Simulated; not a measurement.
# ScPd3 (AuCu3 type): other levels of theory at one geometry

The task here is to estimate one member of a computed series from the others.

Method: DFT at several levels, plane waves, PAW.

1 further run of the same task is left out (it didn't finish).

## The starting structure

The structure is cubic, space group Pm-3m (No. 221). Conventional cell: a = 4.007 Å, b = 4.007 Å, c = 4.007 Å, α = 90.00°, β = 90.00°, γ = 90.00°. Sc (site symmetry m-3m) is surrounded by 12 Pd at 2.83 Å. Around Pd (site symmetry 4/mmm) lie 4 Sc at 2.83 Å and 8 Pd at 2.83 Å.

As a file:

```cif
data_structure
_symmetry_space_group_name_H-M 'P 1'
_symmetry_Int_Tables_number 1
_cell_length_a 4.0065
_cell_length_b 4.0065
_cell_length_c 4.0065
_cell_angle_alpha 90.000
_cell_angle_beta 90.000
_cell_angle_gamma 90.000
_cell_volume 64.31
loop_
_atom_site_label
_atom_site_type_symbol
_atom_site_fract_x
_atom_site_fract_y
_atom_site_fract_z
_atom_site_occupancy
Sc1 Sc 0.00000 0.00000 0.00000 1
Pd1 Pd 0.00000 0.50000 0.50000 1
Pd2 Pd 0.50000 0.50000 0.00000 1
Pd3 Pd 0.50000 0.00000 0.50000 1
```

This cell comes from an earlier session at PBE: 16.078 Å³/atom at -0.02 GPa, on a 8×8×8 mesh, no gap.

Levels to run: PBE+SOC; r²SCAN; PBEsol; LDA. Hardware: 2 threads of Arm Neoverse V1, shared host.

Set-up of the first run:

input.yaml reads:

```yaml
crystal:
  lattice:
    - [4.0065070387, 0.0, 0.0]
    - [0.0, 4.0065070387, 0.0]
    - [0.0, 0.0, 4.0065070387]
  atoms:
    - { symbol: Sc, position: [0.0, 0.0, 0.0] }
    - { symbol: Pd, position: [0.0, 0.5, 0.5] }
    - { symbol: Pd, position: [0.5, 0.5, 0.0] }
    - { symbol: Pd, position: [0.5, 0.0, 0.5] }
basis:
  ecutwfc: 420
  ecutrho_ratio: 4
kpoints:
  mp_grid: { grid: [8, 8, 8] }
hamiltonian:
  xc: pbe
scf:
  occupations: { method: gaussian, width: 0.05 }
output:
  forces: true
  stress: true
  eigenvalues: true
  populations: true
  dos: { projected: true, de: 0.02 }
  write_density: true
  write_potential: true
  elf: true
  volumetric_format: npy
magnetization:
  noncollinear: true
  spin_orbit: true
```

Started as:

```sh
$ dft run input.yaml --threads 2 --pin off --max-ram 2662MiB --backend cpu --events-out ev --progress --plain --runs-dir out
```

Among the steps run: PBE+SOC; r²SCAN; PBEsol; LDA.

One table of the session follows, with a row left open; its other results are not shown here.

```
  level  pressure (GPa)
    PBE             0.0
    LDA           -12.1
 PBEsol               ?
PBE+SOC             0.0
 r²SCAN            -3.8
```

Estimate the missing values for PBEsol.

The run gave: pressure (GPa): -7.3. In the column «pressure (GPa)» it lies between LDA (-12.1) and r²SCAN (-3.8).

The pressure runs from -12.1 GPa (LDA) to 0.0 GPa (PBE); a negative pressure means that level wants a smaller cell, a positive one a larger cell. Total energies of different levels have different zeros and can't be compared.

Wall-clock times with 4 atoms in the input: LDA single point, 2.6 s; PBEsol single point, 2.7 s; r2SCAN single point, 8.2 s; PBE single point, 18 s; PBE single point with spin-orbit coupling, 33 s. They ran on 2 threads of Arm Neoverse V1. This isn't a like-for-like benchmark. The machines were shared, so the times are rough. The program was a development build.
